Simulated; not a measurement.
## Structure relaxation of Li₂In

The calculation used an electronic-structure code, DFT PBE, scalar-relativistic, plane waves, PAW. Cutoff 420 eV, Γ-centred k mesh, Gaussian smearing, no spin polarisation in the final step.

Li₂In was placed on the cadmium chloride structure type (R-3m, No. 166), with In in place of Cd, Li in place of Cl, at a guessed volume.

```xyz
3
Lattice="1.7517 1.0113 5.2905 -1.7517 1.0113 5.2905 0.0000 -2.0227 5.2905" Properties=species:S:1:pos:R:3 pbc="T T T"
Li    0.0000    0.0000   11.9037
Li    0.0000    0.0000    3.9679
In    0.0000    0.0000    0.0000
```

Cell and atoms relax at zero pressure; the relaxation can't lower the symmetry of the start. After a coarse first stage the cell is made exact in the group found at 0.06 Å.

The zero of energy is the elements' standard structures at the same level; no fitted shifts are applied.

**Question.** Which crystal results?

**Answer.** It keeps R-3m (No. 166), but not the shape of the type it started on. Conventional cell: a = 3.209 Å, c = 21.928 Å. Around Li lie 3 In at 3.02 Å and 9 Li at 3.15–3.21 Å; In has 6 Li at 3.02 Å and 6 In at 3.21 Å.

```
Li In
1.0
     1.60449    0.92635    7.30933
    -1.60449    0.92635    7.30933
     0.00000   -1.85271    7.30933
Li In
2 1
Direct
  0.77537 0.77537 0.77537
  0.22463 0.22463 0.22463
  0.00000 0.00000 0.00000
```

**Question.** What are its volume, energy, density and gap?

**Answer.** The volume per atom is 21.73 Å³. The density is 3.28 g/cm³. The energy over the elements is -0.12 eV/atom and the gap on the 18×18×18 mesh is 0 eV (a metal).

The final run used a 18×18×18 mesh on its 3-atom cell and 0.10 eV smearing. The k mesh leaves about 4 meV/atom of noise in metals. A structure relaxed within its symmetry needn't be a true minimum.

Cost: 3 runs of about 7.3 core-minutes in all, on AMD EPYC 7R43 (Zen 3) (shared hosts).